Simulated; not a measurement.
How settings move the G0W0 gap of AlGaAs2 (ordering on zincblende)

An ordered 4-atom cell of AlGaAs2 on the zincblende lattice (R3m), relaxed with r2SCAN; one-shot G0W0 without spin-orbit coupling. The calculation is spin-unpolarised, and the structure need not be a phase that has been made.

```cif
data_structure
_symmetry_space_group_name_H-M 'R3m:H'
_symmetry_Int_Tables_number 160
_cell_length_a 4.0134
_cell_length_b 4.0134
_cell_length_c 19.6371
_cell_angle_alpha 90.000
_cell_angle_beta 90.000
_cell_angle_gamma 120.000
_cell_volume 273.92
loop_
_atom_site_label
_atom_site_type_symbol
_atom_site_symmetry_multiplicity
_atom_site_Wyckoff_symbol
_atom_site_fract_x
_atom_site_fract_y
_atom_site_fract_z
_atom_site_occupancy
Al1 Al 3 a 0.66667 0.33333 0.33301 1
Ga1 Ga 3 a 0.33333 0.66667 0.16684 1
As1 As 3 a 0.33333 0.66667 0.29194 1
As2 As 3 a 0.00000 0.00000 0.12488 1
```

Gaps are read over the mesh points alone. G0W0 values are finite-basis, finite-mesh values.

| start | potentials | frequency model | mesh | empty bands | screening cutoff (eV) | Kohn-Sham gap (eV) | G0W0 gap (eV) | rough cost |
| --- | --- | --- | --- | --- | --- | --- | --- | --- |
| r2SCAN | PAW | contour deformation | 4×4×4 | 148 | 80 | 1.34 | 1.96 | 6 core-minutes |
| r2SCAN | PAW | contour deformation | 4×4×4 | 343 | 140 | 1.34 | 1.92 | 23 core-minutes |
| HSE06 | PAW | contour deformation | 4×4×4 | 343 | 140 | 1.74 | 2.08 | 29 core-minutes |
| LDA | PAW | contour deformation | 4×4×4 | 343 | 140 | 0.67 | 1.55 | 19 core-minutes |

Over the mesh points the r2SCAN gap of 1.34 eV becomes a quasiparticle gap of 1.92 eV (direct at Γ), a change of +0.58 eV. Renormalisation factors Z lie between 0.76 and 0.79.

Raising bands and cutoff together moves the gap by -0.04 eV (80 to 140 eV); the last step is still large, so the basis limit isn't reached. Starting from HSE06 (1.74 eV against r2SCAN's 1.34 eV) gives 2.08 eV, +0.16 eV from G0W0@r2SCAN at the same screening cutoff. Starting from LDA (0.67 eV against r2SCAN's 1.34 eV) gives 1.55 eV, -0.37 eV from G0W0@r2SCAN at the same screening cutoff. r2SCAN runs take a wave cutoff of 500 eV.

With a shallow d shell on the cation, G0W0 converges slowly in bands and cutoff, so these values are in doubt.

Hardware for the timed runs behind this: 2 threads of Arm Neoverse V1. The hosts were shared with other jobs. The program was a development build.
